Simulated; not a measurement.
## Two states of YMn2

```
CELL_PARAMETERS angstrom
0.00528 3.77110 3.79537
3.79798 0.01341 3.78724
3.86491 3.82990 -0.05352
ATOMIC_POSITIONS crystal
Mn 0.61725 0.63906 0.63318
Mn 0.14531 0.61969 0.61923
Mn 0.60466 0.64346 0.13606
Y 0.63261 0.13728 0.60569
Mn 0.01110 0.97525 0.00492
Y 0.24594 0.26096 0.25686
```

The numbers come from plane-wave PAW DFT: r2SCAN, with U = 5.07 eV and J = 0.48 eV on Mn d (all-electron-ortho-atomic projectors), 500 eV, 4×4×4 (shifted by 0.5, 0.5, 0 steps) k points, fermi-dirac occupations (width 0.1 eV). Nothing was relaxed.

State A: Mn1 up, Mn2 down, Mn3 up, Mn5 down (collinear spin). State B: Mn1 up, Mn2 down, Mn3 down, Mn5 up (collinear spin).

Problem. Which state is lower, and how do they differ?

Solution. State B is lower by 1.5 meV an atom at zero smearing. So small a gap isn't resolved on this mesh where a state is a metal.

| state | free energy (meV/atom) | largest moment in a small sphere (μB) | net moment (μB/cell) | gap on mesh (eV) | pressure (GPa) | largest force (eV/Å) |
| --- | --- | --- | --- | --- | --- | --- |
| A | 2.0 | 4.71 | 0.25 | metal | 23.6 | 1.91 |
| B | 0.0 | 4.70 | 0.20 | metal | 23.6 | 1.93 |

Origin: a cell with a point defect, so it need not be a known compound. Caveats: the k mesh is coarse if the cell is a metal; atoms or cell far from equilibrium.

Of two timed runs behind this (inputs of 6 atoms), the shorter took 5.2 min of wall time and the longer 6.1 min, on one thread (processor not recorded). Launch command: `dft run input.yaml --threads 1 --pin off --max-ram 2560MiB --backend cpu --events-out ev --progress --plain --runs-dir out`. The program was a development build.
